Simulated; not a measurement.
## One structure, 3 elements: LiSc2, NaSc2, CsSc2

Plane-wave DFT with scalar-relativistic PAW potentials, cutoff 420 eV, Γ-centred meshes chosen by cell and gap, Gaussian smearing with energies taken to zero width. Every cell was relaxed (cell and atoms) in a run of its own, within the symmetry of its start. Functional: PBE.

All members share space group P6/mmm and the same sites; only the element on one set of sites changes (Li, Na, Cs). Members needn't be the stable form of their composition. Energies over the elements, where given, are against the elements' standard states in the same functional (H₂, N₂, O₂ and halogens uncorrected, Hg as a solid). The first member:

Space group P6/mmm (No. 191). a = 5.235 Å, b = 5.235 Å, c = 2.915 Å, α = 90.00°, β = 90.00°, γ = 120.00°
| atom | site | symmetry | x | y | z |
| --- | --- | --- | --- | --- | --- |
| Li | 1b | 6/mmm | 0.0000 | 0.0000 | 0.5000 |
| Sc | 2c | -6m2 | 0.3333 | 0.6667 | 0.0000 |

```tsv
compound	V (Å³/atom)	a (Å)	c (Å)	energy over elements (eV/atom)
LiSc2	23.06	5.235	2.915	0.352
CsSc2	35.51	6.061	3.348	0.956
```

Predict the member with Na.

V (Å³/atom) 26.97, a (Å) 5.598, c (Å) 2.981, energy over elements (eV/atom) 0.505. Interpolating linearly in period between Li and Cs would give 26.17 Å³/atom (3.0 % too small), with 0.503 eV/atom over the elements. Over the whole series the volume grows at each step down the group; all are metallic on the mesh; none is bound against its elements in this structure, and Li comes closest.

Spin-orbit coupling is left out, which matters for the bands of heavy elements.

Timing: 7 timed runs behind this took 2.2 to 62 s of wall time each (median 8.8 s), on one thread of Arm Neoverse V1 or Arm Neoverse V2 (where recorded). Launch command of the longest: `dft run input.yaml --threads 1 --pin off --max-ram 2560MiB --backend cpu --events-out ev --progress --plain --runs-dir out`. Some hosts were shared, so the times are rough. The program was a development build.
